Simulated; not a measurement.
# What a trial cell of Ag2Sb3 relaxes into

Computed with DFT PBE, scalar-relativistic, plane waves, PAW. Cutoff 420 eV, Γ-centred k mesh, Gaussian smearing, no spin polarisation in the final step.

Ag2Sb3 was placed on the sites of a reported Mg3P2 cell (Pn-3m, No. 224), with Ag in place of P, Sb in place of Mg, at a guessed volume.

```yaml
crystal:
  lattice:
    - [6.55403, 0.00000, 0.00000]
    - [0.00000, 6.55403, 0.00000]
    - [0.00000, 0.00000, 6.55403]
  atoms:
    - { symbol: Ag, position: [0.25000, 0.25000, 0.25000] }
    - { symbol: Ag, position: [0.25000, 0.75000, 0.75000] }
    - { symbol: Ag, position: [0.75000, 0.75000, 0.25000] }
    - { symbol: Ag, position: [0.75000, 0.25000, 0.75000] }
    - { symbol: Sb, position: [0.00000, 0.50000, 0.50000] }
    - { symbol: Sb, position: [0.00000, 0.50000, 0.00000] }
    - { symbol: Sb, position: [0.50000, 0.00000, 0.50000] }
    - { symbol: Sb, position: [0.00000, 0.00000, 0.50000] }
    - { symbol: Sb, position: [0.50000, 0.00000, 0.00000] }
    - { symbol: Sb, position: [0.50000, 0.50000, 0.00000] }
```

Cell and atoms relax at zero pressure; the relaxation can't lower the symmetry of the start.

Formation energies are uncorrected and refer to the elements' standard structures at the same level.

(1) Describe the relaxed structure.

(2) What are its volume, energy, density and gap?

## Answers

(1) It keeps Pn-3m (No. 224). Conventional cell: a = 6.636 Å. Ag is coordinated by 6 Sb at 2.87 Å; Sb has 4 Ag at 2.87 Å and 4 Sb at 3.32 Å.

```xyz
10
Lattice="6.6364 0.0000 0.0000 0.0000 6.6364 0.0000 0.0000 0.0000 6.6364" Properties=species:S:1:pos:R:3 pbc="T T T"
Ag    1.6591    1.6591    1.6591
Ag    1.6591    4.9773    4.9773
Ag    4.9773    4.9773    1.6591
Ag    4.9773    1.6591    4.9773
Sb    0.0000    3.3182    3.3182
Sb    0.0000    3.3182    0.0000
Sb    3.3182    0.0000    3.3182
Sb    0.0000    0.0000    3.3182
Sb    3.3182    0.0000    0.0000
Sb    3.3182    3.3182    0.0000
```

(2) The volume per atom is 29.23 Å³, the density is 6.60 g/cm³ and the energy over the elements is 0.15 eV/atom. The gap on the 6×6×6 mesh is 0 eV (a metal).

The final run used a 6×6×6 mesh on its 10-atom cell and 0.10 eV smearing. The k mesh leaves about 4 meV/atom of noise in metals. Spin–orbit coupling is left out. Symmetry constrained the relaxation, so the result can be a saddle point.

Cost: 2 runs of about 3.6 core-minutes in all, on Arm Neoverse V1 (shared hosts).